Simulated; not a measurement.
A trial cell of Mg3SnO4, before relaxation:

```cif
data_structure
_symmetry_space_group_name_H-M 'P 1'
_symmetry_Int_Tables_number 1
_cell_length_a 3.2415
_cell_length_b 3.2415
_cell_length_c 10.6152
_cell_angle_alpha 90.000
_cell_angle_beta 90.000
_cell_angle_gamma 120.000
_cell_volume 96.59
loop_
_atom_site_label
_atom_site_type_symbol
_atom_site_fract_x
_atom_site_fract_y
_atom_site_fract_z
_atom_site_occupancy
Mg1 Mg 0.66667 0.33333 0.25949 1
Mg2 Mg 0.66667 0.33333 0.73801 1
Mg3 Mg 0.00000 0.00000 0.49822 1
Sn1 Sn 0.00000 0.00000 0.99853 1
O1 O 0.66667 0.33333 0.07996 1
O2 O 0.66667 0.33333 0.55597 1
O3 O 0.00000 0.00000 0.31644 1
O4 O 0.00000 0.00000 0.79518 1
```

These are results of DFT PBE, scalar-relativistic, plane waves, PAW, not measurements. Cutoff 420 eV, Gaussian smearing, Γ-centred meshes. Cell and atoms relax first on a coarse mesh, the cell is then made exact in the group found at 0.06 to 0.08 Å, and last on a converged mesh; the steps can't lower the symmetry of their start. No spin polarisation.

A guess keeps its type if space group and coordination stay and the shape of the cell changes little (axis ratios within about 15 %, angles within 6°); the volume may change.

Question: Will the relaxed cell still be of the starting type?

Answer: It doesn't keep its type. The symmetry stays P3m1 (No. 156). The volume per atom grows by 22.5 %, from 12.1 to 14.8 Å³. The shortest distance goes from 1.91 Å (Mg–O) to 2.01 Å (Mg–O). The ratio c/a of the conventional cell changes by a factor of 0.99. Counting neighbours within 15 % of an atom's shortest distance, the start has Mg 4, O 4, Sn 4 and the end Mg 4/5, O 4/5, Sn 3. In detail, at the end Mg on its first site has 5 O at 2.01–2.15 Å; around Sn lie 3 O at 2.19 Å; O on its first site is surrounded by 1 Mg at 2.11 Å and 3 Sn at 2.19 Å; 5 more sites not described.

```cif
data_structure
_symmetry_space_group_name_H-M 'P3m1'
_symmetry_Int_Tables_number 156
_cell_length_a 3.4768
_cell_length_b 3.4768
_cell_length_c 11.3013
_cell_angle_alpha 90.000
_cell_angle_beta 90.000
_cell_angle_gamma 120.000
_cell_volume 118.31
loop_
_atom_site_label
_atom_site_type_symbol
_atom_site_symmetry_multiplicity
_atom_site_Wyckoff_symbol
_atom_site_fract_x
_atom_site_fract_y
_atom_site_fract_z
_atom_site_occupancy
Mg1 Mg 1 c 0.66667 0.33333 0.31944 1
Mg2 Mg 1 c 0.66667 0.33333 0.69490 1
Mg3 Mg 1 a 0.00000 0.00000 0.50815 1
Sn1 Sn 1 a 0.00000 0.00000 0.05435 1
O1 O 1 c 0.66667 0.33333 0.13276 1
O2 O 1 c 0.66667 0.33333 0.51000 1
O3 O 1 a 0.00000 0.00000 0.31983 1
O4 O 1 a 0.00000 0.00000 0.70237 1
```

The zero of energy is the elements' standard structures at the same level (O₂ as a molecule); no fitted shifts are applied. The references include grey tin.

Question: At what energy does it end?

Answer: −2.153 eV/atom.

The last run used a 12×12×4 mesh (in the run's order of axes) for its 8-atom cell and Gaussian smearing of 0.02 eV. Weakly bound directions are ill-defined at this level, which has no dispersion term. A later test with randomly moved atoms ended 4 meV/atom lower, in Cm at a loose tolerance, which is no clear verdict on its stability. Another cell of the same search, in P4/nmm, lies 59 meV/atom lower, so this cell isn't the stable form at this level.

In counts of neighbours, a slash parts the counts of unlike sites.

Cost: 4 of the runs behind this (PBE cell relaxation; inputs of 8 to 16 atoms) took 11 s to 5.5 min of wall time each, on one thread of Intel Xeon Gold 6455B (Sapphire Rapids). Launch command: `dft run input.yaml --threads 1 --pin off --max-ram 2560MiB --backend cpu --events-out ev --progress --plain --runs-dir out`. The hosts were shared, and the program was a development build.
